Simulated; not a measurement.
# AlO₆ (P-3m1) at 2 levels of theory

One geometry, relaxed with PBE; plane waves with PAW potentials, scalar-relativistic. Collinear spin in the rows PBE; the others have none, so their zero moments are imposed. Gaps are the least over mesh and band path; pressure is positive in compression.

```cif
data_structure
_symmetry_space_group_name_H-M 'P 1'
_symmetry_Int_Tables_number 1
_cell_length_a 2.9787
_cell_length_b 2.9787
_cell_length_c 13.6676
_cell_angle_alpha 90.000
_cell_angle_beta 90.000
_cell_angle_gamma 120.000
_cell_volume 105.02
loop_
_atom_site_label
_atom_site_type_symbol
_atom_site_fract_x
_atom_site_fract_y
_atom_site_fract_z
_atom_site_occupancy
Al1 Al 0.00000 0.00000 0.00000 1
O1 O 0.33333 0.66667 0.61707 1
O2 O 0.33333 0.66667 0.70597 1
O3 O 0.66667 0.33333 0.38293 1
O4 O 0.66667 0.33333 0.29403 1
O5 O 0.66667 0.33333 0.93510 1
O6 O 0.33333 0.66667 0.06490 1
```

```tsv
level	cutoff (eV)	k mesh	gap (eV)	pressure (GPa)	largest moment (μB)
PBE	420	12×12×4	0	0.0	0.55
```

Problem. What comes out on the same cell with r2SCAN?

Solution.
```tsv
level	cutoff (eV)	k mesh	gap (eV)	pressure (GPa)	largest moment (μB)
r2SCAN	500	12×12×4	0	-8.1	0.00
```

The cell holds layers, chains or molecules and no dispersion correction was added, so their binding is poorly described. Spin polarisation was left out for AlO6 (a zero moment there is imposed), and a magnetic state may lie lower.

The cell was found from a proposed guess, not taken from experiment.

Timing: 4 of the runs behind this (inputs of 7 atoms) took 7.8 s to 7 min of wall time each, on one thread of Intel Xeon Platinum 8488C (Sapphire Rapids). For example: r2SCAN single point, 1.7 min; PBE cell relaxation (2 runs), 7.8 s to 7 min each. The times give a sense of scale, and aren't a controlled comparison. The hosts were shared with other jobs. The program was a development build.
